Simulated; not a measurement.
# CoP (rocksalt): a single-point run

Wanted: a converged single-point run for CoP (rocksalt), and a check of what comes out. The structure is shown as the input types it.

Program: an electronic-structure code. Level of theory: DFT PBE, scalar-relativistic, plane waves, PAW. These are calculated values, not measurements.

2 further runs of the same task are left out: 1 that didn't finish, 1 set aside as unsound or not needed. Runs told in other sessions of the task aren't counted.

### 1 Starting point

It takes space group Fm-3m (No. 225, cubic). The conventional cell has a = 4.620 Å, b = 4.620 Å, c = 4.620 Å, α = 90.00°, β = 90.00°, γ = 90.00°. Co (site symmetry m-3m) has 6 P at 2.31 Å in its first shell of neighbours. Around P (site symmetry m-3m) lie 6 Co at 2.31 Å.

Coordinates:

```cif
data_structure
_symmetry_space_group_name_H-M 'Fm-3m'
_symmetry_Int_Tables_number 225
_cell_length_a 4.6200
_cell_length_b 4.6200
_cell_length_c 4.6200
_cell_angle_alpha 90.000
_cell_angle_beta 90.000
_cell_angle_gamma 90.000
_cell_volume 98.61
loop_
_atom_site_label
_atom_site_type_symbol
_atom_site_symmetry_multiplicity
_atom_site_Wyckoff_symbol
_atom_site_fract_x
_atom_site_fract_y
_atom_site_fract_z
_atom_site_occupancy
Co1 Co 4 b 0.50000 0.00000 0.00000 1
P1 P 4 a 0.00000 0.00000 0.00000 1
```

### 2 Input and run

The input, input.yaml:

```yaml
crystal:
  lattice:
    - [0.0, 2.3100071447, 2.3100071447]
    - [2.3100071447, 0.0, 2.3100071447]
    - [2.3100071447, 2.3100071447, 0.0]
  atoms:
    - { symbol: Co, position: [0.5, 0.5, 0.5], spin: 1.5 }
    - { symbol: P, position: [0.0, 0.0, 0.0] }
basis:
  ecutwfc: 420
  ecutrho_ratio: 4
kpoints:
  mp_grid: { grid: [1, 1, 1] }
hamiltonian:
  xc: pbe
scf:
  occupations: { method: gaussian, width: 0.05 }
  max_iter: 80
output:
  forces: true
  stress: true
magnetization:
  spin_polarized: true
```

Launch:

```bash
$ dft run input.yaml --threads 2 --pin off --max-ram 2662MiB --backend cpu --events-out ev --progress --plain --runs-dir out
```

**Question.** How will this run end, and is anything wrong with its input?

This run ends as converged, with warnings (stability check not made). Convergence says nothing about whether the input makes sense.

Look at the input: kpoints.mp_grid.grid is [1, 1, 1]. Band dispersion is ignored when only one k-point is used.

Run again and compare: set kpoints.mp_grid.grid to [12, 12, 12].

Cost: of two timed runs behind this (inputs of 2 atoms), the shorter took 0.74 s of wall time and the longer 3.7 s, on 2 threads of Arm Neoverse V1. For example: PBE single point, 3.7 s. The hosts were shared, and the program was a development build.
